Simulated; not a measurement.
## 5 guesses for Hf₂Bi₂O and where they end

All numbers below come from DFT PBE, scalar-relativistic, plane waves, PAW. All cells share a 420 eV cutoff and Γ-centred k meshes spaced at most about 0.3 Å⁻¹ (about 0.25 or finer for metals, 2π included). No spin polarisation in the final relaxations.

Each guess was relaxed in cell and atoms at zero pressure, within the symmetry of its start. Temperature and zero-point effects are left out. Coordination counts Bi or Hf atoms around O (for each partner element, those within 1.25 times its shortest distance or 1.15 times the sum of covalent radii, where it is the nearest in units of that sum or under 1.3; a plus sign parts groups by distance over the sum of covalent radii; the shortest distance is added where it exceeds 1.18 times the sum of covalent radii).

```tsv
guess	made from	start group	V start (Å³/atom)	end group	V end (Å³/atom)	coordination at the end	gap on mesh (eV)	E over the lowest end (meV/atom)
1	La2Cu2I type	P-6m2	22.9	P-6m2	25.5	O 2 from 2.7 Å	0	1397
2	random cell	P4/mmm	25.2	P4/mmm	22.0	O 2+4	0	368
3	SmSi2Pd2 type	I4/mmm	21.9	I4/mmm	25.8	O 2	0	1206
4	YAl2Si2 type	P-3m1	25.9	P-3m1	22.7	O 6	0	0
5	random cell	P6/mmm	23.8	?	?	?	?	?
```

Guess 5 as it starts:

```cif
data_structure
_symmetry_space_group_name_H-M 'P 1'
_symmetry_Int_Tables_number 1
_cell_length_a 4.1077
_cell_length_b 4.1077
_cell_length_c 8.1391
_cell_angle_alpha 90.000
_cell_angle_beta 90.000
_cell_angle_gamma 120.000
_cell_volume 118.93
loop_
_atom_site_label
_atom_site_type_symbol
_atom_site_fract_x
_atom_site_fract_y
_atom_site_fract_z
_atom_site_occupancy
Hf1 Hf 0.00000 0.00000 0.77955 1
Hf2 Hf 0.00000 0.00000 0.22045 1
Bi1 Bi 0.33333 0.66667 0.00000 1
Bi2 Bi 0.66667 0.33333 0.00000 1
O1 O 0.00000 0.00000 0.50000 1
```

Problem. Predict the end of this guess and its energy over the lowest end.

Solution. It ends in space group P6/mmm (No. 191), with a = 5.298 Å, c = 6.776 Å, 32.9 Å³/atom and no gap. It lies 0.57 eV/atom over the lowest end, above guess 2 and below guess 3. Counting Bi or Hf atoms around O, this end has O 2 and the lowest (guess 4) has O 6.

```
CELL_PARAMETERS angstrom
5.29800 0.00000 0.00000
-2.64900 4.58820 0.00000
0.00000 0.00000 6.77633
ATOMIC_POSITIONS crystal
Hf 0.00000 0.00000 0.78497
Hf 0.00000 0.00000 0.21503
Bi 0.33333 0.66667 0.00000
Bi 0.66667 0.33333 0.00000
O 0.00000 0.00000 0.50000
```

Energies over the elements count from the elements' standard structures at the same level (O₂ as a molecule), with no fitted energy shifts.

Problem. Is the lowest end bound against the elements?

Solution. Yes: its formation energy is −0.87 eV/atom. A negative formation energy is needed for stability but isn't enough: competing phases decide.

These runs have no spin–orbit coupling, which can matter for Bi and Hf. Cells relaxed within their symmetry can be saddle points. A lower structure may well exist outside this small set. Some structure types and database cells were kept out of the candidates from the start, so a known form may be missing.

Run times: 5 of the runs behind this (PBE cell relaxation; inputs of 5 atoms) needed 4.1 to 13 min of wall time each (median 6.1 min), on one thread of Intel Xeon at 2.5 GHz (Skylake/Cascade Lake). Launch command: `dft run input.yaml --threads 1 --pin off --max-ram 2560MiB --backend cpu --events-out ev --progress --plain --runs-dir out`. The hosts were shared, and the program was a development build.
